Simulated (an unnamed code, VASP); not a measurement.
One calculation of BP, two programs

```
B P
1.0
     3.20033    0.00000    0.00000
    -1.60017    2.77157    0.00000
     0.00000    0.00000   23.80000
B P
1 1
Direct
  0.33333 0.66667 0.37815
  0.66667 0.33333 0.37815
```

Alike in both runs: functional PBEsol; k mesh 12 × 12 × 1; occupations gaussian, width 0.02 eV; no spin polarisation.

The unnamed code relaxed the structure, and its values are those at the end. VASP's run is a single point on that final structure, the one shown.

```csv
,VASP,unnamed code
version,VASP 6.6.1,unnamed code
potentials or method,"VASP PAW PBE potentials, release 64 (B, P)","scalar-relativistic, plane waves, PAW"
plane-wave cutoff (eV),520,420
valence electrons in the cell,8,8
```

|  | VASP | unnamed code | unnamed code less VASP |
| --- | --- | --- | --- |
| gap on the k mesh at the Fermi level (eV) | 0.87 | 0.86 | -0.012 |
| least direct gap on the mesh (eV) | 0.87 | 0.86 | -0.012 |

 Expect the measured gap to be larger: semilocal functionals such as PBEsol lack the derivative discontinuity.

Cost of the runs:

- unnamed code: 2.9 s of wall time on 4 threads of an Arm Neoverse V2, started by `dft run input.yaml --threads 4 --pin off --max-ram 11264MiB --backend cpu --events-out ev --progress --plain --runs-dir out`.

Each run was timed once on a shared host, so it is rough. The unnamed code's time covers its whole relaxation, of 2 steps. The unnamed code was a development build. These times show the scale of the cost.
